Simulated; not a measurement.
Theory: DFT PBE, scalar-relativistic, plane waves, PAW. All cells share a 420 eV cutoff and Γ-centred k meshes spaced about 0.3 Å⁻¹ or finer (0.25 for metals, 2π included). These runs have no spin polarisation.

These are static total energies at zero pressure.

Two relaxed structures of Cu2S3:

A. Space group Pn-3m (No. 224), cubic, a = 5.625 Å. Cu has 6 S at 2.44 Å; S is surrounded by 4 Cu at 2.44 Å and 4 S at 2.81 Å.

B. Space group R-3m (No. 166), trigonal, a = 3.611 Å, c = 21.599 Å. Cu is surrounded by 3 S at 2.38 Å and 3 S at 2.52 Å; S on a site of symmetry 3m is surrounded by 1 S at 2.06 Å and 3 Cu at 2.38 Å; S on a site of symmetry -3m has 6 Cu at 2.52 Å.

Problem. Which is lower in energy, and by how much?

Solution. B is lower, by 242 meV/atom. A has space group Pn-3m (No. 224), 17.8 Å³/atom and no gap on its mesh; B has space group R-3m (No. 166), 16.3 Å³/atom and no gap. B holds S–S pairs (shortest 2.06 Å); in A the shortest S–S distance is 2.81 Å. The denser one is the lower, and pressure would at first widen the difference. Both come from trial cells of a structure search.

No Hubbard U is applied to the 3d shell of Cu. Trial moments fell under 0.15 μB along the way in Pn-3m; another start might hold them. With atoms moved at random, B came back. A had no clear such test and can be a saddle point.

Wall time of the runs, where recorded: PBE cell relaxation (3 runs, 5 to 10 atoms), 50 to 92 s each on one thread; PBE phonon run, 13 min on 3 threads. They ran on Arm Neoverse V1. Launch command of the longest: `dft run input.yaml --threads 3 --pin off --max-ram 7680MiB --backend cpu --events-out ev --progress --plain --runs-dir out`. Each time covers all that its run computed. The hosts were shared, and the program was a development build.
